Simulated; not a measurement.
## Forms of Ga₂AsP: one energy to predict

All numbers below come from an electronic-structure code, DFT PBE, scalar-relativistic, plane waves, PAW. All cells share a 420 eV cutoff and Γ-centred k meshes spaced at most about 0.3 Å⁻¹ (about 0.25 or finer for metals, 2π included). No spin polarisation.

All energies are static (0 K, no zero-point motion). Rows are sorted by volume; energies count from the lowest form computed. Coordination counts As or P atoms around Ga (for each partner element, those within 1.25 times its shortest distance or 1.15 times the sum of covalent radii, where it is the nearest in units of that sum or under 1.3; a plus sign parts groups by distance over the sum of covalent radii). The table shows 5 of 10 forms computed.

| row | form | source | atoms | coordination | V (Å³/atom) | gap on mesh (eV) | ΔE (meV/atom) |
| --- | --- | --- | --- | --- | --- | --- | --- |
| 1 | P6_3/mmc | invented | 8 | Ga 6 | 18.5 | 0 | 381 |
| 2 | Amm2 | invented | 4 | Ga 4+1 | 20.7 | 0 | ? |
| 3 | P3m1 | invented | 4 | Ga 4 | 22.2 | 0.71 | 12 |
| 4 | P-4m2 | invented | 4 | Ga 4 | 22.2 | 0.81 | 0 |
| 5 | R3m | Materials Project | 4 | Ga 4 | 22.2 | 0.73 | 1 |

The cell of row 2:

```cif
data_structure
_symmetry_space_group_name_H-M 'Amm2'
_symmetry_Int_Tables_number 38
_cell_length_a 3.4382
_cell_length_b 8.6928
_cell_length_c 5.5313
_cell_angle_alpha 90.000
_cell_angle_beta 90.000
_cell_angle_gamma 90.000
_cell_volume 165.32
loop_
_atom_site_label
_atom_site_type_symbol
_atom_site_symmetry_multiplicity
_atom_site_Wyckoff_symbol
_atom_site_fract_x
_atom_site_fract_y
_atom_site_fract_z
_atom_site_occupancy
Ga1 Ga 4 e 0.50000 0.17935 0.54765 1
P1 P 2 a 0.00000 0.00000 0.32881 1
As1 As 2 b 0.50000 0.00000 0.99302 1
```

**Question.** Estimate the missing energy, and say where the row ranks.

**Answer.** 0.55 eV/atom, which puts it above row 1, the highest in the table. Counting As or P atoms around Ga, row 2 has Ga 4+1 and the lowest form (row 4) has Ga 4.

The lowest form is an invented cell; the lowest one relaxed from a database has P and As ordered on zinc blende sites, space group R3m (No. 160) and lies 1 meV/atom higher.

Kohn–Sham gaps at this level usually fall short of measured ones. Cells relaxed within their symmetry can be saddle points. Some types were kept out of the candidates beforehand, so the set may lack a known form.
